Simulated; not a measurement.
This session for a ranking of structure types by relaxed energy of Si on several prototypes with the DFT code, driven from Python holds a mistake.

Run as a notebook:

In [1]:
```python
import warnings

import dft as az
import numpy as np
import spglib
```

In [2]:
```python
config = {
    "cutoff_ev": 550,
    "kspacing": 0.15,
    "smearing": "fermi_dirac",
    "smearing_width": 0.05,
}
```

In [3]:
```python
def hcp(first, a):
    return (
        az.Lattice.from_parameters(a, a, 1.633 * a, alpha=90, beta=90, gamma=120)
        .space_group(194)
        .atom(first, (1 / 3, 2 / 3, 0.25))
    )
```

In [4]:
```python
def sc(A, a):
    return (
        az.Lattice.cubic(a)
        .space_group(221)
        .atom(A, (0, 0, 0))
    )
```

In [5]:
```python
def fcc(first, a):
    return (
        az.Lattice.fcc(a)
        .space_group(225)
        .atom(first, (0, 0, 0))
        .primitive()
    )
```

In [6]:
```python
def run_phase(name, crystal):
    calc = (
        crystal.calculation()
        .basis(config["cutoff_ev"])
        .functional(az.Functional.PBE)
        .kpoints(spacing=config["kspacing"])
        .occupations(config["smearing"], width=config["smearing_width"])
        .stress()
        .band_table()
    )
    calc = calc.relax(force_tolerance=0.01, max_steps=30, cell=True)
    return calc.run(threads=1)
```

In [7]:
```python
def space_group(outcome):
    sites = outcome.report["lattice"]["sites"]
    kinds = sorted({site["symbol"] for site in sites})
    cell = (outcome.lattice.cell_ang, [site["position_frac"] for site in sites], [kinds.index(site["symbol"]) for site in sites])
    return spglib.get_spacegroup(cell, symprec=0.01)
```

In [8]:
```python
def volume_per_atom(outcome):
    return abs(np.linalg.det(outcome.lattice.cell_ang)) / len(outcome.lattice.sites)
```

In [9]:
```python
def pressure_gpa(outcome):
    return float(np.trace(outcome.report["stress_gpa"]) / 3)
```

In [10]:
```python
# starting lattice constants are rough guesses; the relaxation finds the rest
warnings.simplefilter("ignore")
```

In [11]:
```python
phases = {}
phases["hcp"] = hcp("Si", 2.79)
phases["sc"] = sc("Si", 2.57)
phases["fcc"] = fcc("Si", 3.95)
```

In [12]:
```python
done = {}
for name, crystal in phases.items():
    try:
        done[name] = run_phase(name, crystal)
    except az.NonConvergedError as error:
        print(name, "did not converge:", str(error)[:120])
```

In [13]:
```python
energy = {name: o.report["energy_sigma0_ev"] for name, o in done.items()}
lowest = min(energy.values())
rows = [(name, len(o.lattice.sites), 1000 * (energy[name] - lowest), space_group(o), volume_per_atom(o), pressure_gpa(o)) for name, o in done.items()]
rows.sort(key=lambda row: row[2])
print("     phase       atoms  dE (meV/atom)  space group  V (A^3/atom)     P (GPa)")
for row in rows:
    print(f"{str(row[0]):>10}  {row[1]:10d}  {row[2]:13.1f}  {str(row[3]):>11}  {row[4]:12.3f}  {row[5]:10.2f}")
print("order:", " < ".join(row[0] for row in rows))
```
```text
     phase       atoms  dE (meV/atom)  space group  V (A^3/atom)     P (GPa)
       hcp           2            0.0  P6_3/mmc (194)        14.366        0.00
        sc           1       635159.4  Pm-3m (221)        16.238       -0.00
       fcc           1       635336.4  Fm-3m (225)        14.501       -0.00
order: hcp < sc < fcc
```

The session ran to its end, but the result can't be trusted. Why?

The fault: energies of cells with unlike numbers of atoms are compared without dividing by the count. Mended:

```diff
--- before
+++ after
@@
 # %%
-energy = {name: o.report["energy_sigma0_ev"] for name, o in done.items()}
+energy = {name: o.report["energy_sigma0_ev"] / len(o.lattice.sites) for name, o in done.items()}
 lowest = min(energy.values())
```

Notebook, run cell by cell (the value of a cell's last expression is shown):

(earlier cells as before)

**Cell 13**
```python
energy = {name: o.report["energy_sigma0_ev"] / len(o.lattice.sites) for name, o in done.items()}
lowest = min(energy.values())
rows = [(name, len(o.lattice.sites), 1000 * (energy[name] - lowest), space_group(o), volume_per_atom(o), pressure_gpa(o)) for name, o in done.items()]
rows.sort(key=lambda row: row[2])
print("     phase       atoms  dE (meV/atom)  space group  V (A^3/atom)     P (GPa)")
for row in rows:
    print(f"{str(row[0]):>10}  {row[1]:10d}  {row[2]:13.1f}  {str(row[3]):>11}  {row[4]:12.3f}  {row[5]:10.2f}")
print("order:", " < ".join(row[0] for row in rows))
```
Output:
```text
     phase       atoms  dE (meV/atom)  space group  V (A^3/atom)     P (GPa)
        sc           1            0.0  Pm-3m (221)        16.238       -0.00
       hcp           2          148.6  P6_3/mmc (194)        14.366        0.00
       fcc           1          177.0  Fm-3m (225)        14.501       -0.00
order: sc < hcp < fcc
```

Reading the output:
- Pressure is positive in compression.
- The cells are built on prototypes, so most aren't the phase found in nature. Rows bear the name of their start, and a relaxation keeps or raises the symmetry. Differences under 10 to 15 meV an atom lie within the error of mesh and functional.
- The whole script took 66 s on 1 thread of Arm Neoverse V1, with other jobs on the host, peak memory 0.46 GiB.
